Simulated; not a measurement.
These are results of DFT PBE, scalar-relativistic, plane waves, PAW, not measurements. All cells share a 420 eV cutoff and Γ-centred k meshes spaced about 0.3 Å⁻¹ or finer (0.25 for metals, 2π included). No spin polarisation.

Temperature and zero-point effects are left out.

Two relaxed structures of AgC₂:

1.

```cif
data_structure
_symmetry_space_group_name_H-M 'P6_3/mmc'
_symmetry_Int_Tables_number 194
_cell_length_a 2.5561
_cell_length_b 2.5561
_cell_length_c 16.6174
_cell_angle_alpha 90.000
_cell_angle_beta 90.000
_cell_angle_gamma 120.000
_cell_volume 94.02
loop_
_atom_site_label
_atom_site_type_symbol
_atom_site_symmetry_multiplicity
_atom_site_Wyckoff_symbol
_atom_site_fract_x
_atom_site_fract_y
_atom_site_fract_z
_atom_site_occupancy
Ag1 Ag 2 d 0.66667 0.33333 0.25000 1
C1 C 4 f 0.33333 0.66667 0.50001 1
```

2.

```cif
data_structure
_symmetry_space_group_name_H-M 'Pmmn:1'
_symmetry_Int_Tables_number 59
_cell_length_a 2.5390
_cell_length_b 4.2779
_cell_length_c 8.5731
_cell_angle_alpha 90.000
_cell_angle_beta 90.000
_cell_angle_gamma 90.000
_cell_volume 93.12
loop_
_atom_site_label
_atom_site_type_symbol
_atom_site_symmetry_multiplicity
_atom_site_Wyckoff_symbol
_atom_site_fract_x
_atom_site_fract_y
_atom_site_fract_z
_atom_site_occupancy
Ag1 Ag 2 a 0.00000 0.00000 0.42826 1
C1 C 4 e 0.00000 0.83272 0.00022 1
```

Question: Which would you expect to be lower, and how large is the difference?

Answer: Cell 2 is lower, by 77 meV/atom. Cell 1 has space group P6_3/mmc (No. 194), 15.7 Å³/atom and no gap on its mesh; cell 2 has space group Pmmn (No. 59), 15.5 Å³/atom and no gap. Counting C atoms around Ag (those within 1.25 times the shortest such distance or 1.15 times the sum of covalent radii, 1.27 where that leaves under three; a plus sign parts nearer from farther groups; the shortest distance is added where it exceeds 1.18 times the sum of covalent radii), cell 1 has Ag 8+18 from 4.2 Å and cell 2 has Ag 2+4+4 from 3.7 Å. Cell 1 and cell 2 both hold C–C nets. Even the lower one lies +0.26 eV/atom against the reference forms of the elements (uncorrected), so neither is stable at this level. Both come from trial cells of a structure search.

Weakly bound directions are ill-defined at this level, which has no dispersion term (P6_3/mmc, Pmmn), and this can change margins and order among such cells. Cell 2 has imaginary phonons (to 40i cm⁻¹ on its k mesh, which matters in a metal), so it may be a saddle point. A kick in its own cell came back all the same. With atoms moved at random, cell 1 came back.

Wall-clock times, where recorded: PBE cell relaxation (2 runs, 6 atoms), 7.2 to 10 s each on one thread; PBE phonon run, 2.7 min on 3 threads. They ran on AMD EPYC 9R45 (Zen 5). Launch command of the longest: `dft run input.yaml --threads 3 --pin off --max-ram 7680MiB --backend cpu --events-out ev --progress --plain --runs-dir out`. Each time covers all that its run computed. The hosts were shared, so the times are rough. The program was a development build.
